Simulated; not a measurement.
# N started on an O site in spinel ZnGa2O4, 56 atoms, charge −1 (first site at 0.489, 0.489, 0.261 in fractions of the cell)

All numbers come from an electronic-structure code (PAW, plane waves, no spin–orbit coupling) at the single k point (¼, ¼, ¼) without its symmetry partners. The atoms were relaxed with PBEsol in a fixed cell; other functionals are single points on those atoms unless said otherwise. The valence top and gap of the host come from its small cell on a dense mesh, with the band extrema sought between the mesh points, lined up by the mean potential, PBEsol gap 2.50 eV, HSE06 gap 4.36 eV. The charge correction uses an assumed dielectric constant of 10.4.

Relaxed structure:

```
CELL_PARAMETERS angstrom
8.34002 0.00000 0.00000
0.00000 8.34002 0.00000
0.00000 0.00000 8.34002
ATOMIC_POSITIONS crystal
Zn 0.87600 0.37558 0.37371
Zn 0.37533 0.87622 0.37364
Zn 0.37523 0.37569 0.87311
Zn 0.12368 0.12429 0.12556
Zn 0.87366 0.87417 0.87512
Zn 0.61874 0.61953 0.13048
Zn 0.62398 0.12416 0.62574
Zn 0.12369 0.62441 0.62570
Ga 0.49937 0.00023 0.99994
Ga 0.74928 0.25048 0.99988
Ga 0.74922 0.00014 0.24975
Ga 0.99969 0.49989 0.99995
Ga 0.24993 0.74980 0.99983
Ga 0.99928 0.99966 0.49989
Ga 0.49993 0.50031 0.49226
Ga 0.24966 0.25005 0.49949
Ga 0.25700 0.50061 0.24919
Ga 0.50015 0.25747 0.24922
Ga 0.74923 0.74963 0.49911
Ga 0.24930 0.99974 0.74987
Ga 0.74921 0.49982 0.74944
Ga 0.99966 0.74968 0.24973
Ga 0.99930 0.24975 0.74990
Ga 0.49935 0.74967 0.74942
O 0.51125 0.01431 0.23802
O 0.74279 0.23644 0.23748
O 0.51156 0.23652 0.00649
O 0.73857 0.01096 0.01061
O 0.01385 0.51170 0.23802
O 0.23598 0.74321 0.23744
O 0.01044 0.73908 0.01060
O 0.23600 0.51205 0.00646
O 0.01012 0.01055 0.73906
O 0.23698 0.23742 0.73981
O 0.00933 0.23737 0.51221
O 0.23701 0.00969 0.51216
O 0.25584 0.25631 0.26320
O 0.48605 0.25607 0.49352
O 0.25564 0.48646 0.49349
O 0.51115 0.51160 0.73540
O 0.73846 0.73891 0.73854
O 0.51151 0.74307 0.51312
O 0.74272 0.51188 0.51313
O 0.76187 0.76236 0.26049
O 0.98764 0.98810 0.26158
O 0.98806 0.76144 0.48914
O 0.76102 0.98850 0.48915
O 0.76114 0.26048 0.76113
O 0.98765 0.48808 0.76149
O 0.98812 0.26048 0.98809
O 0.76190 0.48913 0.98723
O 0.26000 0.76159 0.76110
O 0.48762 0.98812 0.76148
O 0.48856 0.76247 0.98717
O 0.25995 0.98864 0.98810
N 0.48734 0.48780 0.26186
```

Chemical potentials μ are those of reference phases of the elements at zero temperature by the same functional (the usual solids, diamond for C, grey Sn, and the molecules H2, N2, O2, F2, Cl2, Br2 and S8).

```csv
functional,E(defect) − E(host) − Σ nμ + q·E_VBM (eV),monopole (eV),alignment (eV),formation energy at E_F = VBM (eV),moment (μB),"wall time, shared host"
PBEsol,5.73,0.24,0.00,5.97,0 (no spin),4.9 s on NVIDIA GB200 (relaxation)
```

Question: Estimate the formation energy and moment that HSE06 gives on these atoms.

Answer: 7.31 eV at E_F = VBM (7.07 eV before the monopole term 0.24 eV and the alignment 0.00 eV), moment 0 (no spin).

Question: How does the monopole term follow by hand for this cubic cell?

Answer: q²·α·e²/(4πε₀)/(2εL) with the Madelung constant α = 2.837 and e²/4πε₀ = 14.40 eV·Å: 1 × 2.837 × 14.40 / (2 × 10.4 × 8.340) = 0.24 eV.

HSE06 one-electron levels near the gap (the ten most localised at most), from the host's valence top, not corrected for the charge's images:

```
level (eV)  spin  filling  atoms sharing it  element of the atom with most weight
     -0.29  both     2.00              25.8                                spread
     -0.22  both     2.00              28.7                                spread
     -0.21  both     2.00              21.6                                spread
     -0.10  both     2.00              26.5                                spread
     -0.08  both     2.00              24.0                                spread
     -0.05  both     2.00              29.9                                spread
      0.73  both     2.00               4.3                                     N
      0.86  both     2.00               5.0                                     N
      0.89  both     2.00               4.7                                     N
```

All elements are taken at their own reference at once; growth conditions shift these energies, within the limits that competing phases set.

One k point and a cell of this size can leave errors of several tenths of an eV in such numbers.
